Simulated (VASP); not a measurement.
Wanted: the native input for a VASP 6.6.1 run.

| Item | Value |
| --- | --- |
| Task | single point |
| Functional | PBE |
| Dispersion | D3(BJ) |
| Potentials or basis | VASP PAW PBE potentials, release 64 (Mg, O) |
| Cutoff | 520 eV |
| k mesh | 9 × 9 × 1 |
| Occupations | gaussian, width 0.05 eV |
| Spin | no spin polarisation |
| Dipole correction | yes |
| Further INCAR settings | ALGO = Fast; EDIFF = 1e-07; NBANDS = 11 |

The structure of MgO lies in POSCAR:

```
MgO
1.0
    3.2945171183      0.0000000000      0.0000000000
   -1.6472585592      2.8531355176      0.0000000000
    0.0000000000      0.0000000000     17.5000000000
Mg O
1 1
Direct
    0.3333333333      0.6666666667      0.2571428571
    0.6666666667      0.3333333333      0.2571428571
```

The cell was built by a generator and needn't be a form met in nature.

The cell isn't the ideal one: the lower layer alone in the bilayer's cell.

One way to write it, as run:

INCAR

```
SYSTEM = MgO
PREC     = Accurate       ! precision mode
ENCUT    = 520            ! plane-wave cutoff, eV
EDIFF    = 1E-7           ! SCF threshold, eV
ISMEAR   = 0              ! smearing method
SIGMA    = 0.05           ! smearing width, eV
LREAL    = .FALSE.        ! projectors in reciprocal space
LASPH    = .TRUE.         ! aspherical terms in the spheres
NELM     = 100            ! most SCF steps
ALGO     = Fast           ! electronic algorithm
ISIF     = 2              ! what is computed and relaxed
LWAVE    = .FALSE.        ! write WAVECAR
LCHARG   = .TRUE.         ! write CHGCAR
LDIPOL   = .TRUE.       
IDIPOL   = 3            
DIPOL    = 0.5 0.5 0.257
GGA      = PE             ! functional
IVDW     = 12             ! dispersion correction
LELF     = .TRUE.         ! ELF
LVHAR    = .TRUE.       
LVACPOTAV= .TRUE.       
NBANDS   = 11             ! bands
```

KPOINTS

```
Automatic mesh
0
G
  9 9 1
  0 0 0
```

Potentials or basis: VASP PAW PBE potentials, release 64 (Mg, O).

Command:

```console
$ cat potpaw_PBE.64/Mg/POTCAR potpaw_PBE.64/O/POTCAR > POTCAR
$ mpirun -np 1 vasp_std > vasp.out
```

It gave:

```json
{"Band gap on the k mesh": "3.38 eV, indirect (least direct gap 3.71 eV)", "Dispersion energy per atom": "-0.080 eV", "Ionisation potential of the upper face": "5.54 eV"}
```

It took 52 s on 1 thread of AMD EPYC 7R13 Processor (Zen 3) (shared host), peak memory 0.29 GiB.
